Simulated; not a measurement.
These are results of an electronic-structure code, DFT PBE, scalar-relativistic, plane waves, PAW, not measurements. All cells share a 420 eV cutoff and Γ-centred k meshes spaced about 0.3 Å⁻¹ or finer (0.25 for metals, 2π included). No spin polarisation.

These are static total energies at zero pressure.

Two forms of Sb2TeO4 were relaxed alike.

A.

```yaml
crystal:
  lattice:
    - [6.12742, 0.00000, 0.00000]
    - [-3.06371, 5.30650, 0.00000]
    - [0.00000, 0.00000, 4.06415]
  atoms:
    - { symbol: Sb, position: [0.33333, 0.66667, 0.22615] }
    - { symbol: Sb, position: [0.66667, 0.33333, 0.77385] }
    - { symbol: Te, position: [0.00000, 0.00000, 0.50000] }
    - { symbol: O, position: [0.50000, 0.00000, 0.00000] }
    - { symbol: O, position: [0.00000, 0.50000, 0.00000] }
    - { symbol: O, position: [0.50000, 0.50000, 0.00000] }
    - { symbol: O, position: [0.00000, 0.00000, 0.00000] }
```

B.

```yaml
crystal:
  lattice:
    - [3.32114, 1.91746, 3.90471]
    - [-3.32114, 1.91746, 3.90471]
    - [0.00000, -3.83492, 3.90471]
  atoms:
    - { symbol: Sb, position: [0.66709, 0.66709, 0.66709] }
    - { symbol: Sb, position: [0.33291, 0.33291, 0.33291] }
    - { symbol: Te, position: [0.00000, 0.00000, 0.00000] }
    - { symbol: O, position: [0.50000, 0.50000, 0.50000] }
    - { symbol: O, position: [0.33467, 0.66533, 0.00000] }
    - { symbol: O, position: [0.00000, 0.33467, 0.66533] }
    - { symbol: O, position: [0.66533, 0.00000, 0.33467] }
```

**Question.** Which form is favoured at zero pressure, and by what margin per atom?

**Answer.** A is lower, by 14 meV/atom. A has space group P-3m1 (No. 164), 18.9 Å³/atom and no gap on its mesh; B has space group R32 (No. 155), 21.3 Å³/atom and a gap of 0.44 eV. Counting O atoms around Sb and Te (those within 1.25 times the shortest such distance or 1.15 times the sum of covalent radii, 1.27 where that leaves under three; a plus sign parts nearer from farther groups), A has Sb 3, Te 2 and B has Sb 1+3, Te 3. In A, Sb is surrounded by 3 O at 1.99 Å; around Te lie 2 O at 2.03 Å; around O on a site of symmetry 2/m lie 2 Sb at 1.99 Å; 1 more site not described. In B, around Sb lie 1 O at 1.96 Å and 3 O at 2.21 Å; around Te lie 3 O at 2.22 Å; around O on a site of symmetry 32 lie 2 Sb at 1.96 Å; 1 more site not described. Both come from trial cells of a structure search, whose lowest cell (C2/m, 19.1 Å³/atom) lies 187 meV/atom below the lower of the two.

For metals, differences of a few meV/atom aren't resolved. No dispersion correction is applied, so the spacing and binding between layers, chains or molecules are poorly described (P-3m1), and this can change margins and order among such cells. Spin–orbit coupling, which can matter for Sb and Te, is left out. Kohn–Sham gaps at this level usually fall short of measured ones. The missing spin–orbit coupling can work the other way here. Cells relaxed within their symmetry can be saddle points. Some structure types and database cells were kept out of the candidates from the start, so a known form may be missing.

Cost: 3 of the runs behind this (PBE cell relaxation; inputs of 7 atoms) took 94 s to 2 min of wall time each, on one thread of Arm Neoverse V2. Launch command: `dft run input.yaml --threads 1 --pin off --max-ram 2560MiB --backend cpu --events-out ev --progress --plain --runs-dir out`. The hosts were shared, and the program was a development build.
